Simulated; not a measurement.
The cell is Ga₂SbP, ordered on the zincblende lattice (Pmn2_1) with 8 atoms a cell; cell and atoms were relaxed with r2SCAN. It is orthorhombic, Pmn2_1 (No. 31); conventional cell a = 4.095 Å, b = 8.208 Å, c = 5.758 Å, 24.20 Å³ an atom. P has 4 Ga at 2.36–2.43 Å; Ga has 3 P at 2.38–2.43 Å and 1 Sb at 2.65 Å; Sb has 4 Ga at 2.60–2.65 Å; Ga has 1 P at 2.36 Å and 3 Sb at 2.60–2.64 Å.

```
CELL_PARAMETERS angstrom
4.09539 0.00000 0.00000
0.00000 8.20829 0.00000
0.00000 0.00000 5.75807
ATOMIC_POSITIONS crystal
P 0.00000 0.38877 0.99861
Ga 0.50000 0.39304 0.22599
P 0.50000 0.61123 0.49861
Ga 0.00000 0.60696 0.72599
Sb 0.00000 0.86638 0.99919
Ga 0.50000 0.85268 0.27622
Sb 0.50000 0.13362 0.49919
Ga 0.00000 0.14732 0.77622
```

3 runs of a plane-wave code on this cell differ in the functional (and in the settings that go with it). Levels are in eV from each run's valence top; v1 is the last filled band, c1 the first empty one.

Run A, mean stress 0.0 GPa (compression positive):

| point | v2 | v1 | c1 | c2 |
| --- | --- | --- | --- | --- |
| Γ | -0.51 | -0.04 | 0.65 | 0.84 |
| X | -1.63 | -1.63 | 1.11 | 1.11 |
| S | -2.72 | -2.72 | 2.05 | 2.05 |
| Y | -1.12 | 0.00 | 0.94 | 1.41 |
| Z | -1.06 | -1.06 | 0.66 | 0.66 |
| U | -1.60 | -1.60 | 0.80 | 0.80 |

Run B, mean stress +0.2 GPa (compression positive):

| point | v2 | v1 | c1 | c2 |
| --- | --- | --- | --- | --- |
| Γ | -0.55 | -0.04 | 1.65 | 1.87 |
| X | -1.72 | -1.72 | 2.11 | 2.11 |
| S | -2.84 | -2.84 | 3.07 | 3.07 |
| Y | -1.19 | 0.00 | 1.98 | 2.49 |
| Z | -1.13 | -1.13 | 1.67 | 1.67 |
| U | -1.68 | -1.68 | 1.80 | 1.80 |

Run C, mean stress +0.4 GPa (compression positive):

| point | v2 | v1 | c1 | c2 |
| --- | --- | --- | --- | --- |
| Γ | -0.54 | -0.05 | 1.03 | 1.22 |
| X | -1.69 | -1.69 | 1.46 | 1.46 |
| S | -2.80 | -2.80 | 2.41 | 2.41 |
| Y | -1.17 | 0.00 | 1.32 | 1.83 |
| Z | -1.10 | -1.10 | 1.04 | 1.04 |
| U | -1.66 | -1.66 | 1.16 | 1.16 |

Q: Match the runs to r2SCAN, HSE06, PBE0.

A: A is r2SCAN, B is PBE0, C is HSE06. In order of the gap: r2SCAN 0.65, HSE06 1.03, PBE0 1.65 eV.

All values are calculated for a non-magnetic cell, which may be hypothetical.

Spin-orbit coupling is left out, which matters wherever the heavy atoms make up the band edges.

The stress of a hybrid is loosely converged in these runs.

The meshes of the hybrids are coarse, so their gaps aren't converged to the digits shown.

Wall times with 8 atoms in the input: r2SCAN single point, 28 s on 2 threads; PBE band structure, 37 s on 2 threads; PBE relaxation, 88 s on 2 threads; PBE0 single point, 1.7 min on one NVIDIA H100 GPU, with 2 threads; HSE06 single point, 2.2 min on one NVIDIA H100 GPU, with 2 threads; r2SCAN relaxation, 2.3 min on 2 threads. They ran on 2 threads of AMD EPYC 7R13 (Zen 3), plus one NVIDIA H100 GPU for 2 of the runs. Launch command of the longest: `dft run input.yaml --threads 2 --pin off --max-ram 20275MiB --backend cpu --events-out ev --progress --plain --runs-dir out`. Each time covers all that its run computed. The hosts were shared with other jobs. The program was a development build.
